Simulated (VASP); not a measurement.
## From an unnamed-code input to VASP: BaF2 (fluorite)

Unnamed-code input

```yaml
crystal:
  lattice:
    - [0.0, 3.097163772, 3.097163772]
    - [3.097163772, 0.0, 3.097163772]
    - [3.097163772, 3.097163772, 0.0]
  atoms:
    - { symbol: Ba, position: [0.0, 0.0, 0.0] }
    - { symbol: F, position: [0.25, 0.25, 0.25] }
    - { symbol: F, position: [0.75, 0.75, 0.75] }
kpoints:
  mp_grid: { grid: [8, 8, 8] }
  band_path:
    path:
      - [0.0, 0.0, 0.0]
      - [0.5, 0.0, 0.5]
      - [0.625, 0.25, 0.625]
      - [0.375, 0.375, 0.75]
      - [0.5, 0.5, 0.5]
      - [0.5, 0.25, 0.75]
      - [0.0, 0.229167, -0.229167]
    npoints: 1
hamiltonian:
  xc: r2scan
scf:
  occupations: { method: fixed }
  n_extra_bands: 4
output:
  forces: true
  stress: true
  eigenvalues: true
```

Problem. Which VASP files do the same job?

Solution. 

INCAR

```
LCHARG = .FALSE.
NBANDS = 19
EDIFF = 1E-7
ALGO = Normal
PREC = Accurate
ISMEAR = 0
LREAL = .FALSE.
METAGGA = R2SCAN
ENCUT = 520
NELM = 120
LASPH = .TRUE.
ISIF = 2
LWAVE = .FALSE.
SIGMA = 0.01
NSW = 0
IBRION = -1
```

KPOINTS

```
KPOINTS created by Atomic Simulation Environment
0
Gamma
8 8 8
0 0 0
```

KPOINTS_OPT

```
special points
7
Reciprocal
0.0000000000 0.0000000000 0.0000000000 1
0.5000000000 0.0000000000 0.5000000000 1
0.6250000000 0.2500000000 0.6250000000 1
0.3750000000 0.3750000000 0.7500000000 1
0.5000000000 0.5000000000 0.5000000000 1
0.5000000000 0.2500000000 0.7500000000 1
0.0000000000 0.2291670000 -0.2291670000 1
```

POSCAR

```
Ba F
 1.0000000000000000
     0.0000000000000000    3.0971637719783525    3.0971637719783525
     3.0971637719783525    0.0000000000000000    3.0971637719783525
     3.0971637719783525    3.0971637719783525    0.0000000000000000
 Ba  F
   1   2
Cartesian
  0.0000000000000000 -0.0000000000000000 -0.0000000000000000
  1.5485818859891760  1.5485818859891760  1.5485818859891760
  4.6457456579675283  4.6457456579675283  4.6457456579675283
```

VASP ran with the recommended PBE PAW datasets (24 valence electrons in the cell). Other inputs would serve too.

|  | unnamed code | VASP |
| --- | --- | --- |
| gap between bands v and c | 7.41 eV | 7.33 eV |
| least direct gap | 7.52 eV | 7.42 eV |
| pressure | 0.0 GPa | 1.0 GPa |

The two codes use different PAW datasets and cutoffs. VASP's cell holds 24 valence electrons and the unnamed code's 24. The unnamed code's stress includes a Pulay correction; VASP's doesn't.

Cost: the r2SCAN single point behind this (3 atoms in its input) took 1.8 min of wall time on one MPI rank of Intel Xeon Platinum 8488C. The command was `mpirun -np 1 vasp_std`. The host was shared with other jobs.
